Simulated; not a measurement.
Sb$_{2}$Ru: reading a single point

```
CELL_PARAMETERS angstrom
6.13146 0.00000 0.00000
0.00000 6.99235 0.00000
0.00000 0.00000 3.32792
ATOMIC_POSITIONS crystal
Ru 0.00000 0.00000 0.00000
Ru 0.50000 0.50000 0.50000
Sb 0.17640 0.36380 0.00000
Sb 0.82360 0.63620 0.00000
Sb 0.67640 0.13620 0.50000
Sb 0.32360 0.86380 0.50000
```

Method: PBE, spin-orbit coupling; PAW, plane waves to 420 eV, 4×4×8 Γ-centred mesh, fermi-dirac occupations (width 0.1269 eV), atoms fixed.

The state carries no moments; the state need not be the lowest.

Is the cell too large or too small?

The pressure is -7.9 GPa (compression positive), so with the atoms held at these fractions the cell would first shrink. The principal stresses -9.2, -7.5, -7.0 GPa differ, so its shape would change too.

Which atom feels the largest force, and which way?

The largest is on Sb3 (and as large on other atoms): 0.74 eV/Å, components (0.60, -0.42, 0.00). It makes 67° with the line to a nearest neighbour, Ru2 at 2.76 Å.

Metal or insulator?

Counting bands on this mesh leaves a gap of 0.21 eV, but it is narrow, so a finer mesh and a narrower smearing would have to settle it.

Which element gives electrons and which takes them?

Bader charges in e: Sb +0.16, Ru -0.31. In the mean Sb gives up most and Ru takes most.

What is the formation energy?

-0.15 eV an atom against the elements' usual phases (free molecules for gases, crystals otherwise, with no correction for O₂ or N₂), so it is bound against them; other compounds may still compete. Relaxing would lower it.

Origin: a known structure type with other elements, at an estimated volume, so it need not be a known compound. Caveats: the gap is not wide against the smearing.

Time and hardware: the run behind this (6 atoms in its input) took 98 s of wall time on 2 threads (processor not recorded). The program was a development build.
